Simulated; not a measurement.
Theory: DFT PBE, scalar-relativistic, plane waves, PAW. All cells share a 420 eV cutoff and Γ-centred k meshes spaced at most about 0.3 Å⁻¹ (about 0.25 or finer for metals, 2π included). No spin polarisation in the final relaxations.

All energies are static (0 K, no zero-point motion).

Two forms of TiW₂N₃ were relaxed alike.

A.

```
Ti W N
1.0
     2.48377    1.43401    2.81400
    -2.48377    1.43401    2.81400
     0.00000   -2.86802    2.81400
Ti W N
1 2 3
Cartesian
  0.0000 0.0000 4.2210
  0.0000 0.0000 1.4260
  0.0000 0.0000 7.0160
  1.6542 -0.0029 2.8140
  -0.8296 -1.4311 2.8140
  -0.8246 1.4340 2.8140
```

B.

```
Ti W N
1.0
     2.87870    0.00000    0.00000
    -1.43935    2.49303    0.00000
     0.00000    0.00000    8.47278
Ti W N
1 2 3
Direct
  0.33333 0.66667 0.00000
  0.33333 0.66667 0.33048
  0.33333 0.66667 0.66952
  0.00000 0.00000 0.82946
  0.00000 0.00000 0.17054
  0.00000 0.00000 0.50000
```

Question: Which placement of the atoms is lower in energy, and by how much?

Answer: A is lower, by 89 meV/atom. The two share one framework of sites and differ in which element sits where. A has Ti and W ordered on tungsten carbide sites, space group R32 (No. 155), 10.0 Å³/atom and no gap on its mesh; B has Ti and W ordered on tungsten carbide sites, space group P-6m2 (No. 187), 10.1 Å³/atom and no gap. Counting N atoms around Ti and W (those within 1.25 times the shortest such distance or 1.15 times the sum of covalent radii, 1.27 where that leaves under three), A and B both have Ti 6, W 6. In A, Ti is surrounded by 6 N at 2.17 Å and 8 W at 2.79–2.87 Å; W has 6 N at 2.16–2.19 Å, 4 Ti at 2.79–2.87 Å and 4 W at 2.85–2.87 Å; N has 4 W at 2.16–2.19 Å and 2 Ti at 2.17 Å. In B, Ti has 6 N at 2.20 Å, 2 W at 2.80 Å and 6 Ti at 2.88 Å; W is surrounded by 6 N at 2.14–2.20 Å, 1 Ti at 2.80 Å and 7 W at 2.87–2.88 Å; around N on a site of symmetry 3m lie 3 W at 2.14 Å and 3 Ti at 2.20 Å; 1 more site not described. Both come from invented guesses.

These runs have no spin–orbit coupling, which can matter for W. Cells relaxed within their symmetry can be saddle points.

Cost: of two of the runs behind this (PBE cell relaxation; inputs of 6 atoms), the shorter took 4.2 min of wall time and the longer 6 min, on one thread of Intel Xeon at 2.5 GHz (Skylake/Cascade Lake). Launch command: `dft run input.yaml --threads 1 --pin off --max-ram 2560MiB --backend cpu --events-out ev --progress --plain --runs-dir out`. The hosts were shared with other jobs. The program was a development build.
